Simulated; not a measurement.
The elements of this relaxed trial crystal are hidden behind letters.

```
lattice vectors (Å)
   4.2653    0.0000    0.0000
   0.0000    4.2653    0.0000
   0.0000    0.0000   18.3490
fractional positions
X 0.0000 0.0000 0.6533
X 0.5000 0.5000 0.8265
X 0.0000 0.0000 0.0000
X 0.5000 0.5000 0.1735
X 0.0000 0.0000 0.3467
Z 0.5000 0.5000 0.5000
Q 0.5000 0.0000 0.7397
Q 0.0000 0.5000 0.9132
Q 0.5000 0.0000 0.0868
Q 0.0000 0.5000 0.2603
Q 0.5000 0.0000 0.4337
Q 0.0000 0.5000 0.5663
```

Computed with DFT PBE, scalar-relativistic, plane waves, PAW. Cutoff 420 eV, Γ-centred 10×10×2 mesh (12-atom cell), Gaussian smearing of 0.10 eV, no spin polarisation.

* Space group: P-4m2 (No. 115)
* Conventional cell: a = 4.265 Å, c = 18.349 Å
* Volume per atom: 27.82 Å³
* Density: 5.42 g/cm³
* Formation energy: 0.00 eV/atom
* Gap on the 10×10×2 mesh of the 12-atom cell: 0 eV (the bands meet within 0.015 eV)

Energies are uncorrected and count from the elements' standard states at the same level.

Task: X is a p-block element of period 4, Z is a p-block element of period 2 and Q is a p-block element of period 5. Which elements are they?

Result: X = Ga, Z = B, Q = Sb, so the formula is Ga5BSb6. Density times volume gives a mean mass of 5.42 × 27.82/1.6605 = 90.8 u per atom, and this set has 90.8 u. Ga on a site of symmetry 2mm is surrounded by 4 Sb at 2.66 Å; B is surrounded by 4 Sb at 2.46 Å; Sb on its first site has 4 Ga at 2.66 Å; 4 more sites not described. Other sets within the hints have nearly the same mass, so mass alone doesn't settle it; this one was computed.

Spin–orbit coupling, which can matter for Sb, is left out. The zero gap may come from the functional, which often closes small gaps, or the cell may be a true semimetal. Symmetry constrained the relaxation, so the result can be a saddle point.

Wall time of the runs with 12 atoms in the input, where recorded: PBE single point, 9.1 s; PBE cell relaxation (2 runs), 83 s to 11 min each. They ran on one thread of Intel Xeon Platinum 8488C (Sapphire Rapids). Launch command: `dft run input.yaml --threads 1 --pin off --max-ram 2560MiB --backend cpu --events-out ev --progress --plain --runs-dir out`. Each time covers all that its run computed. The hosts were shared, so the times are rough. The program was a development build.
